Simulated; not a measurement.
# Structure relaxation of SrPd₂

Computed with an electronic-structure code, DFT PBE, scalar-relativistic, plane waves, PAW. Cutoff 420 eV, Γ-centred k mesh, Gaussian smearing, no spin polarisation in the final step.

SrPd₂ was placed on the ThSi2 structure type (I4_1/amd, No. 141), with Sr in place of Th, Pd in place of Si, at a guessed volume.

```yaml
crystal:
  lattice:
    - [-2.05483, 2.05483, 7.14459]
    - [2.05483, -2.05483, 7.14459]
    - [2.05483, 2.05483, -7.14459]
  atoms:
    - { symbol: Sr, position: [0.00000, 0.00000, 0.00000] }
    - { symbol: Sr, position: [0.75000, 0.25000, 0.50000] }
    - { symbol: Pd, position: [0.41650, 0.41650, 0.00000] }
    - { symbol: Pd, position: [0.16650, 0.66650, 0.50000] }
    - { symbol: Pd, position: [0.33350, 0.83350, 0.50000] }
    - { symbol: Pd, position: [0.58350, 0.58350, 0.00000] }
```

Cell and atoms relax at zero pressure; the relaxation can't lower the symmetry of the start. After a coarse first stage the cell is made exact in the group found at 0.06 Å.

The zero of energy is the elements' standard structures at the same level; no fitted shifts are applied.

Task: Which crystal results?

Result: It keeps I4_1/amd (No. 141). The result has the ThSi2 structure. Conventional cell: a = 4.353 Å, c = 15.685 Å. Sr has 12 Pd at 3.34–3.41 Å; Pd has 3 Pd at 2.55–2.58 Å.

```cif
data_structure
_symmetry_space_group_name_H-M 'I4_1/amd:1'
_symmetry_Int_Tables_number 141
_cell_length_a 4.3527
_cell_length_b 4.3527
_cell_length_c 15.6854
_cell_angle_alpha 90.000
_cell_angle_beta 90.000
_cell_angle_gamma 90.000
_cell_volume 297.17
loop_
_atom_site_label
_atom_site_type_symbol
_atom_site_symmetry_multiplicity
_atom_site_Wyckoff_symbol
_atom_site_fract_x
_atom_site_fract_y
_atom_site_fract_z
_atom_site_occupancy
Sr1 Sr 4 a 0.00000 0.00000 0.00000 1
Pd1 Pd 8 e 0.00000 0.00000 0.41764 1
```

Task: What are its volume, energy, density and gap?

Result: The volume per atom is 24.76 Å³, the density is 6.72 g/cm³ and the energy over the elements is -0.45 eV/atom. The gap on the 12×12×12 mesh is 0 eV (a metal).

The final run used a 12×12×12 mesh on its 6-atom cell and 0.10 eV smearing. For metals, differences of a few meV/atom aren't resolved. Symmetry constrained the relaxation, so the result can be a saddle point.

Cost: 3 runs of about 7.7 core-minutes in all, on Arm Neoverse V1 (shared hosts).